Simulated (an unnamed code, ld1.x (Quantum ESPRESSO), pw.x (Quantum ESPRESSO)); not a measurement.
# What a changed setting does to a pw.x run (sc C)

Potential: norm-conserving Troullier–Martins (Kleinman–Bylander form), ld1.x (Quantum ESPRESSO) 7.5, PBEsol; core [He], reference 2s2 2p2; waves: 2s (bound): rc 1.15 bohr; 2p (bound): rc 2.25 bohr; 3d channel at -0.05 Ry: rc 2.10 bohr; local part: all-electron potential smoothed inside 2.05 bohr (lloc = -1); core correction: a·sin(br)/r model core inside 0.65 bohr.

The reference run (k-mesh 18³, cutoffs 110/440 Ry, Fermi–Dirac 0.01 Ry, mixing_beta 0.4, conv_thr 1e-9, no spin) gives 13.61 GPa at 5.310 Å³/atom, where all-electron LAPW gives 11.95 GPa. This run, with its own iteration cap, changes k-mesh points per axis to 1, a wrong or extreme entry chosen on purpose.

```
&control
  calculation='scf', prefix='x', pseudo_dir='./', outdir='./tmp', tstress=.true., disk_io='none'
/
&system
  ibrav=0, nat=1, ntyp=1, ecutwfc=110, ecutrho=440, nbnd=9,
  occupations='smearing', smearing='fd', degauss=0.01
/
&electrons
  conv_thr=1e-09, mixing_beta=0.4, electron_maxstep=70
/
ATOMIC_SPECIES
C 1.0 C.UPF
CELL_PARAMETERS angstrom
  1.74460926 0.00000000 0.00000000
  0.00000000 1.74460926 0.00000000
  0.00000000 0.00000000 1.74460926
ATOMIC_POSITIONS crystal
C 0.0000 0.0000 0.0000
K_POINTS automatic
1 1 1 0 0 0
```

```bash
pw.x < C.scf.in > C.scf.out
```

How does the run end?

It converges in 7 iterations; the free energy moves by +9.88 eV/atom and the pressure by +414.20 GPa. The result is not a property of the crystal.

```
Message from routine setup:
     using ibrav=0 with symmetry is DISCOURAGED, use correct ibrav instead
     lattice parameter (alat)  =       3.2968  a.u.
     unit-cell volume          =      35.8337 (a.u.)^3
     number of electrons       =         4.00
     number of Kohn-Sham states=            9
     kinetic-energy cutoff     =     110.0000  Ry
     charge density cutoff     =     440.0000  Ry
     scf convergence threshold =      1.0E-09
     Exchange-correlation= PBESOL
     number of k points=     1  Fermi-Dirac smearing, width (Ry)=  0.0100
     iteration #  1     ecut=   110.00 Ry     beta= 0.40
     total energy              =     -10.76642952 Ry
     estimated scf accuracy    <       0.04552234 Ry
     iteration #  2     ecut=   110.00 Ry     beta= 0.40
     total energy              =     -10.76318411 Ry
     estimated scf accuracy    <       0.01374826 Ry
     iteration #  3     ecut=   110.00 Ry     beta= 0.40
     total energy              =     -10.76403706 Ry
     estimated scf accuracy    <       0.00007159 Ry
     iteration #  4     ecut=   110.00 Ry     beta= 0.40
     total energy              =     -10.76407127 Ry
     estimated scf accuracy    <       0.00000062 Ry
     iteration #  5     ecut=   110.00 Ry     beta= 0.40
     total energy              =     -10.76407686 Ry
     estimated scf accuracy    <       0.00000004 Ry
     iteration #  6     ecut=   110.00 Ry     beta= 0.40
     total energy              =     -10.76407686 Ry
     estimated scf accuracy    <       0.00000001 Ry
     iteration #  7     ecut=   110.00 Ry     beta= 0.40
     the Fermi energy is    25.8955 ev
!    total energy              =     -10.76407687 Ry
     estimated scf accuracy    <          7.1E-10 Ry
     smearing contrib. (-TS)   =      -0.03819085 Ry
     The total energy is F=E-TS. E is the sum of the following terms:
     one-electron contribution =       6.55833544 Ry
     hartree contribution      =       0.46952133 Ry
     xc contribution           =      -3.98393701 Ry
     ewald contribution        =     -13.76980578 Ry
     convergence has been achieved in   7 iterations
          total   stress  (Ry/bohr**3)                   (kbar)     P=     4278.06
     Message from routine punch:
     Nothing written, as per user request (disk_io='none')
```

The run took about 0.3 s on one core of a shared host (Neoverse-V1, 32 threads, 247 GiB, load 18).
